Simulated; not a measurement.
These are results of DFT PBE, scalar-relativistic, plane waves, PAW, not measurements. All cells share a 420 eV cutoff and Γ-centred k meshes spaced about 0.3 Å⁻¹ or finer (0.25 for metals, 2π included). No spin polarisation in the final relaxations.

These are static total energies at zero pressure. All come from trial cells, and lower structures may exist.

Problem. Which of these relaxed structures of Cd2S5 is the lowest in energy?
A.

```
Cd S
1.0
     4.29556    0.00000    0.00000
     0.06666    6.61316    0.00000
     1.26337    0.62770    8.48789
Cd S
2 5
Direct
  0.04141 0.11895 0.85446
  0.56323 0.61592 0.79859
  0.08034 0.79420 0.72672
  0.96263 0.38607 0.29472
  0.25161 0.29095 0.45666
  0.58651 0.52055 0.42805
  0.51427 0.27337 0.93981
```

B.

```
Cd S
1.0
     3.20382   -2.76875    0.00000
     3.20382    2.76875    0.00000
    -1.08457    0.00000   10.20053
Cd S
2 5
Direct
  0.44204 0.05110 0.85577
  0.94890 0.55796 0.14423
  0.11716 0.06418 0.27938
  0.89366 0.33721 0.44337
  0.66279 0.10634 0.55663
  0.93582 0.88284 0.72062
  0.43162 0.56838 0.00000
```

Solution. A. It has space group P1 (No. 1); the next, B, with space group C2 (No. 5), lies 16 meV/atom higher. Counting S atoms around Cd (those within 1.25 times the shortest such distance or 1.15 times the sum of covalent radii, 1.27 where that leaves under three), the lowest has Cd 3 and the next has Cd 4. The lowest holds S–S chains (shortest 2.06 Å); the next holds S–S units of three or more atoms (shortest 1.98 Å).

No dispersion correction is applied, so the spacing and binding between layers, chains or molecules are poorly described (P1), and this can change margins and order among such cells. With atoms moved at random, P1 and C2 came back. Some candidate types were left out of the draw beforehand, so a known form may be missing.

Cost: 4 of the runs behind this (PBE cell relaxation; inputs of 7 atoms) took 64 s to 9.5 min of wall time each, on one thread of Intel Xeon Platinum 8375C (Ice Lake). Launch command: `dft run input.yaml --threads 1 --pin off --max-ram 2560MiB --backend cpu --events-out ev --progress --plain --runs-dir out`. The hosts were shared, so the times are rough. The program was a development build.
